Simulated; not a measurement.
## Structure search for CsCuAg₃

These are results of an electronic-structure code, DFT PBE, scalar-relativistic, plane waves, PAW, not measurements. Settings: cutoff 420 eV, Γ-centred meshes spaced at most about 0.3 Å⁻¹, and about 0.25 Å⁻¹ or finer for metals (2π included), Gaussian smearing. No spin polarisation.

Energies over the elements count from the elements' standard structures at the same level, with no fitted energy shifts.

All energies are static (0 K, no zero-point motion). Larger cells and other orderings weren't all tried, so the list isn't exhaustive. The k mesh leaves some 4 meV/atom of noise in the energy of each metallic cell.

Invented guesses were relaxed alike, and ends that match in structure were merged. ΔE counts from the first row. Coordination counts all near atoms (those within 1.25 times the shortest distance at each site; a plus sign parts nearer from farther groups; a slash parts the counts of unlike sites).

| # | reached from | type and space group | atoms | Å³/atom | coordination | ΔE (meV/atom) | gap on mesh (eV) |
| --- | --- | --- | --- | --- | --- | --- | --- |
| 1 | random cell | P6/mmm (No. 191) | 5 | 33.6 | Cs 2, Cu 6+2, Ag 6 | 0 | 0.00 |
| 2 | random cell | P-6m2 (No. 187) | 5 | 25.6 | Cs 15, Cu 6+3, Ag 6 | 102 | 0.00 |
| 3 | PrBPt3 type (P4mm) | P4mm (No. 99) | 5 | 26.0 | Cs 16, Cu 6, Ag 4/6 | 109 | 0.00 |

The lowest: Space group P6/mmm (No. 191), hexagonal, a = 5.472 Å, c = 6.482 Å. Cs is surrounded by 2 Cu at 3.24 Å and 12 Ag at 4.24 Å; Cu has 6 Ag at 2.74 Å and 2 Cs at 3.24 Å; Ag has 2 Cu at 2.74 Å, 4 Ag at 2.74 Å and 4 Cs at 4.24 Å. Its energy over the elements is +0.13 eV/atom. It can't be a ground state, since the elements alone are lower. An observed structure of this formula, if there is one, may be missing.

```
CELL_PARAMETERS angstrom
5.47218 0.00000 0.00000
-2.73609 4.73905 0.00000
0.00000 0.00000 6.48158
ATOMIC_POSITIONS crystal
Cs 0.00000 0.00000 0.00000
Cu 0.00000 0.00000 0.50000
Ag 0.50000 0.00000 0.50000
Ag 0.00000 0.50000 0.50000
Ag 0.50000 0.50000 0.50000
```

The second: Space group P-6m2 (No. 187), hexagonal, a = 5.843 Å, c = 4.330 Å. Cs is surrounded by 3 Cu at 3.37 Å, 12 Ag at 3.64 Å and 2 Cs at 4.33 Å; Cu has 6 Ag at 2.75 Å and 3 Cs at 3.37 Å; Ag is surrounded by 2 Cu at 2.75 Å, 4 Ag at 2.90–2.95 Å and 4 Cs at 3.64 Å. Counting all near atoms, the first has Cs 2, Cu 6+2, Ag 6 and the second has Cs 15, Cu 6+3, Ag 6. Cells relaxed within their symmetry can be saddle points. Some candidate types were left out of the draw beforehand, so a known form may be missing.
